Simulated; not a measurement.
# CuCl (Cmme) at 2 levels of theory

One geometry, relaxed with PBE; plane waves with PAW potentials, scalar-relativistic. No spin polarisation. Gaps are the least over mesh and band path; pressure is positive in compression.

```cif
data_structure
_symmetry_space_group_name_H-M 'P 1'
_symmetry_Int_Tables_number 1
_cell_length_a 4.0378
_cell_length_b 4.0378
_cell_length_c 6.6061
_cell_angle_alpha 90.000
_cell_angle_beta 90.000
_cell_angle_gamma 93.593
_cell_volume 107.49
loop_
_atom_site_label
_atom_site_type_symbol
_atom_site_fract_x
_atom_site_fract_y
_atom_site_fract_z
_atom_site_occupancy
Cu1 Cu 0.00000 0.50000 0.50000 1
Cu2 Cu 0.50000 0.00000 0.50000 1
Cl1 Cl 0.75000 0.25000 0.74907 1
Cl2 Cl 0.25000 0.75000 0.25094 1
```

| level | cutoff (eV) | k mesh | gap (eV) | pressure (GPa) |
| --- | --- | --- | --- | --- |
| PBE | 420 | 8×8×4 | 2.32 | 0.0 |

Problem. What comes out on the same cell with LDA?

Solution.
```json
{"level": "LDA", "cutoff (eV)": "420", "k mesh": "8×8×4", "gap (eV)": "2.22", "pressure (GPa)": "-4.2"}
```

The cell holds layers, chains or molecules and no dispersion correction was added, so their binding is poorly described.

The cell was found from a structure generator's guess, not taken from experiment.

Wall time of the runs with 4 atoms in the input, where recorded: PBE cell relaxation, 30 s; PBE single point, 90 s; LDA single point, 93 s. They ran on one thread of Arm Neoverse V1. This isn't a like-for-like benchmark. The hosts were shared, and the program was a development build.
